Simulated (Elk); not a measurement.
# NaBi: the cost of one run

Computed with Elk 11.2.3 (patched build) (DFT PBEsol, all-electron APW+lo and all-electron LAPW, scalar-relativistic unless said, unless a step's input says otherwise).

## 1. Starting point

The structure is tetragonal, space group P4/mmm (No. 123). The conventional cell has a = 3.405 Å, b = 3.405 Å, c = 4.867 Å, α = 90.00°, β = 90.00°, γ = 90.00°. Na (site symmetry 4/mmm) is surrounded by 4 Na at 3.41 Å and 8 Bi at 3.42 Å. Bi (site symmetry 4/mmm) has 4 Bi at 3.41 Å and 8 Na at 3.42 Å as nearest neighbours.

Coordinates:

```
CELL_PARAMETERS angstrom
3.40520 0.00000 0.00000
0.00000 3.40520 0.00000
0.00000 0.00000 4.86714
ATOMIC_POSITIONS crystal
Na 0.50000 0.50000 0.50000
Bi 0.00000 0.00000 0.00000
```

Cartesian axes are those of the input's lattice vectors. The structure goes back to a database entry.

## 2. Reference run, ground state, Elk

Input file elk.in:

```
tasks
  0

xctype
  22

rgkmax
  7.5

gmaxvr
  14.0

lmaxapw
  9

lmaxo
  7

lmaxi
  2

nrmtscf
  1.5

lradstp
  4

nempty
  5

epspot
  1e-06

epsengy
  0.0001

maxscl
  150

swidth
  0.002

sppath
  './'

avec
  6.43490224038 0.00000000000 0.00000000000
  0.00000000000 6.43490224038 0.00000000000
  0.00000000000 0.00000000000 9.19755900239

atoms
  2
  'Na.in'
  1
  0.500000000000 0.500000000000 0.500000000000   0.000 0.000 0.000
  'Bi.in'
  1
  0.000000000000 0.000000000000 0.000000000000   0.000 0.000 0.000

ngridk
  8 8 6
```

The species files are Elk's own, with muffin-tin radii of Na 2.2, Bi 2.8 bohr and local orbitals added for Na d.

Command:

```bash
> OMP_NUM_THREADS=1 elk
```

What time and memory should one allow on 1 thread of Arm Neoverse N1, shared host?

About 24 s, with a peak of 0.08 GiB.
